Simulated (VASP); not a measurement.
## Results of a VASP single-point calculation on BeSe (strained zincblende)

POSCAR

```
Be Se
 1.0000000000000000
     0.0000000000000000    2.5036043132999999    2.6393412809000001
     2.5036043132999999    0.0000000000000000    2.6393412809000001
     2.5036043132999999    2.5036043132999999    0.0000000000000000
 Be  Se
   1   1
Cartesian
  0.0000000000000000  0.0000000000000000  0.0000000000000000
  1.2518021566499999  1.2518021566499999  1.3196706404500000
```

```yaml
gap_between_bands_v_and_c: 2.33 eV
least_direct_gap: 4.45 eV
```

Band v is the last that the valence electrons fill when counted band by band, and c is the next. Levels in eV from the top of v:

```csv
point,v−1,v,c,c+1
Γ,0.00,0.00,4.45,4.88
X,-2.58,-2.58,2.72,4.42
K,-4.29,-2.55,3.46,6.53
L,-1.48,-0.97,4.19,5.80
W,-4.00,-3.54,6.21,7.42
```

Task: Which of these levels of theory gave these results?
A. PBE with spin–orbit coupling
B. PBE
C. PBE0
D. PBEsol
E. HSE06
F. r²SCAN
G. LDA

Result: B.

The INCAR was:

```
LASPH = .TRUE.
LCHARG = .TRUE.
EDIFF = 1E-7
ISMEAR = -1
ISIF = 2
LELF = .TRUE.
NBANDS = 11
NELM = 120
LREAL = .FALSE.
PREC = Accurate
LWAVE = .FALSE.
NSW = 0
SIGMA = 0.02
GGA = PE
ENCUT = 520
IBRION = -1
```

Time and hardware: the PBE single point behind this (2 atoms in its input) took 18 s of wall time on one MPI rank of Intel Xeon Platinum 8488C. The command was `mpirun -np 1 vasp_std`. The host was shared with other jobs, which can slow a run.
